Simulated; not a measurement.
**Equation of state of vanadium, bcc**

Computed with DFT, PBE, plane waves (420 eV) with PAW, scalar-relativistic.

The cell is scaled uniformly from the relaxed one, with fractional coordinates and shape fixed. Energies are extrapolated to zero smearing, pressures are those at the given smearing. Magnetic state: spin not included.

| V (Å³/atom) | E − E₀ (meV/atom) | P (GPa) |
| --- | --- | --- |
| 11.860 | 131.1 | 29.51 |
| 12.400 | 53.5 | 17.73 |
| 12.939 | 11.9 | 8.03 |
| 13.478 | 0.0 | 0.04 |
| 14.017 | 12.6 | -6.54 |
| 14.556 | 45.3 | -11.96 |
| 15.095 | 94.6 | -16.41 |

Fit a third-order Birch-Murnaghan equation.

V₀ = 13.45 Å³/atom, B₀ = 182 GPa, B₀′ = 3.8.

Time and hardware: 7 timed runs behind this (PBE equation of state) took 3.9 to 6.4 s of wall time each (median 5.7 s), on one thread (processor not recorded). The program was a development build.
